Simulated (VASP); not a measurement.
# TePt: single point with PBE

The system is TePt.

```
CELL_PARAMETERS angstrom
0.00000 3.24504 3.24504
3.24504 0.00000 3.24504
3.24504 3.24504 0.00000
ATOMIC_POSITIONS crystal
Pt 0.00229 0.99971 0.00136
Te 0.24320 0.24260 0.26485
```

The cell comes from a database or a generator and needn't be the stable form of this composition.

The cell isn't the ideal one: atoms moved at random, drawn with an rms of 0.05 Å.

```json
{
 "Program": "VASP 6.6.1",
 "Task": "single point",
 "Functional": "PBE",
 "Potentials or basis": "VASP PAW PBE potentials, release 64 (Pt, Te)",
 "Cutoff": "520 eV",
 "k mesh": "7 × 7 × 7",
 "Occupations": "fermi-dirac, width 0.05 eV",
 "Spin": "no spin polarisation"
}
```

```yaml
Pressure: -10.5 GPa
Largest_force: 0.140 eV/Å
Band_gap_on_the_k_mesh: none (metal or under the smearing width)
```

Forces on the atoms (eV/Å):
```
Pt   0.054  0.041 -0.123
Te  -0.054 -0.041  0.123
```

Levels at points of the mesh, in eV from the Fermi level:
```csv
k point,band 5,band 6,band 7,band 8,band 9,band 10,band 11,band 12
"(0.00, 0.00, 0.00)",-2.03,-2.02,0.88,1.70,1.75,1.80,5.51,5.51
```

Wall time 69 s on 1 thread of Intel(R) Xeon(R) 6975P-C (Granite Rapids), with other jobs on the host, peak memory 0.34 GiB.

Spin-orbit coupling is left out, which matters for the levels of Pt, Te.
